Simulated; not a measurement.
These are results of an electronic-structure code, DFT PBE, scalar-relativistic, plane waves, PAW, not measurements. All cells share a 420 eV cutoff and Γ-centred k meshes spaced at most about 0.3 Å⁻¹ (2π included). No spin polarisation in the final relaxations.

These are static total energies at zero pressure. All come from trial cells, and lower structures may exist.

Question: Order these relaxed structures of AgBr by energy, lowest first, with the energy over the lowest of them.
A.

Space group Pmmn:1 (No. 59). a = 4.473 Å, b = 12.983 Å, c = 6.887 Å, α = 90.00°, β = 90.00°, γ = 90.00°
| atom | site | symmetry | x | y | z |
| --- | --- | --- | --- | --- | --- |
| Ag | 4e | m.. | 0.0000 | 0.6215 | 0.0252 |
| Ag | 2a | mm2 | 0.0000 | 0.0000 | 0.4319 |
| Br | 4e | m.. | 0.5000 | 0.6611 | 0.8215 |
| Br | 2b | mm2 | 0.5000 | 0.0000 | 0.6600 |

B.

Space group P4_12_12 (No. 92). a = 7.611 Å, b = 7.611 Å, c = 4.191 Å, α = 90.00°, β = 90.00°, γ = 90.00°
```csv
atom,site,symmetry,x,y,z
Ag,4a,..2,0.6670,0.6670,0.5000
Br,4a,..2,0.8316,0.8316,0.0000
```

Answer: A (0 meV/atom), B (19 meV/atom). Forms: A Pmmn; B P4_12_12. Counting Br atoms around Ag (those within 1.25 times the shortest such distance or 1.15 times the sum of covalent radii; a plus sign parts nearer from farther groups; a slash parts the counts of unlike sites): A has Ag 3+1/4; B has Ag 4.

Cells relaxed within their symmetry can be saddle points. The part of the Crystallography Open Database at hand lists AgBr in space groups No. 11, 225; no cell shown has one of them. Some structure types and database cells were kept out of the candidates from the start, so a known form may be missing.

Of two of the runs behind this (PBE cell relaxation; inputs of 8 to 12 atoms), the shorter took 2.3 min of wall time and the longer 10 min, on one thread of Arm Neoverse V1. Launch command: `dft run input.yaml --threads 1 --pin off --max-ram 2560MiB --backend cpu --events-out ev --progress --plain --runs-dir out`. The hosts were shared with other jobs. The program was a development build.
